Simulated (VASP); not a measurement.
RhO2:

```
Rh O
1.0
     0.00000    2.39676    2.39676
     2.39676    0.00000    2.39676
     2.39676    2.39676    0.00000
Rh O
1 2
Direct
  0.00000 0.00000 0.00000
  0.25000 0.25000 0.25000
  0.75000 0.75000 0.75000
```

The cell comes from a database or a generator and needn't be the stable form of this composition.

```yaml
Program: VASP 6.6.1
Task: relaxation of cell and atoms
Functional: PBE
Potentials_or_basis: VASP PAW PBE potentials, release 64 (Rh_pv, O)
Cutoff: 900 eV
k_mesh: 10 × 10 × 10
Occupations: fermi-dirac, width 0.05 eV
Spin: no spin polarisation
```

At the start: pressure 21.7 GPa; volume 9.18 Å³/atom.

**Question.** How do energy, volume and symmetry change on relaxing?

**Answer.** Over 4 steps the energy falls by 43.8 meV/atom and the volume is 9.87 Å³/atom (+7.6 %); space group Fm-3m (No. 225, to 0.05 Å).

Step by step:
```csv
step,energy change (eV),largest force (eV/Å),pressure (GPa),volume (Å³)
1,0.0000,0.0000,21.67,27.54
2,0.0880,0.0000,-20.09,32.79
3,-0.1314,0.0000,-0.46,29.67
4,-0.1315,0.0000,-0.09,29.62
```

Final structure:
```
CELL_PARAMETERS angstrom
0.00000 2.45571 2.45571
2.45571 0.00000 2.45571
2.45571 2.45571 0.00000
ATOMIC_POSITIONS crystal
Rh 0.00000 0.00000 0.00000
O 0.25000 0.25000 0.25000
O 0.75000 0.75000 0.75000
```

Caveat: an odd number of electrons without spin polarisation forces a metal; a magnetic or distorted state may lie lower.

Run time: the PBE cell relaxation behind this (3 atoms in its input) took 2.1 min (wall time) on one MPI rank of AMD EPYC 9R45 (Zen 5). Launch command: `mpirun -np 1 vasp_std > vasp.out`. The host was shared with other jobs.
